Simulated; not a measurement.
**Formation energy of SnSb**

```yaml
crystal:
  lattice:
    - [0.00000, 3.09542, 3.09542]
    - [3.09542, 0.00000, 3.09542]
    - [3.09542, 3.09542, 0.00000]
  atoms:
    - { symbol: Sn, position: [0.00000, 0.00000, 0.00000] }
    - { symbol: Sb, position: [0.50000, 0.50000, 0.50000] }
```

The cell comes from a relaxation on PAW files under the same functional, begun from a database entry that needn't be the ground state.

Computed with an electronic-structure code; functional PBE, scalar-relativistic. Settings: a Γ-centred 12×12×12 k mesh, Fermi–Dirac smearing of 0.05 eV, no spin polarisation. Methods: LAPW: all electrons, basis error target 0.5 meV/atom; PAW: frozen-core files, cutoff 420 eV.

The elements are taken as Sb A7, Sn alpha-Sn, each relaxed on PAW files under the same functional and computed by the same method as the compound; zero-point and thermal terms are left out.

Spin–orbit coupling is left out, which matters for the heavy atoms.

**Question.** Give the formation energy by each method, with the residual pressure at this cell and the LAPW gap.

**Answer.** 

```tsv
method	ΔE(formation) (eV/atom)	P at this cell (GPa)	gap (eV)
LAPW	0.004	-0.04	0.00
PAW	0.005	-0.05	–
```

**Question.** Give the LAPW value for one formula unit in kJ/mol.

**Answer.** 0.004 eV/atom × 2 atoms × 96.485 kJ/(mol·eV) = 0.8 kJ/mol, at zero temperature and without zero-point motion.

Of two timed runs behind this (inputs of 2 atoms), the shorter took 5.5 s of wall time and the longer 39 s, on one thread of Arm Neoverse V1. Launch command: `dft run input.yaml --threads 1 --pin off --max-ram 2048MiB --backend cpu --events-out ev --progress --plain --runs-dir out`. The hosts were shared, and the program was a development build.
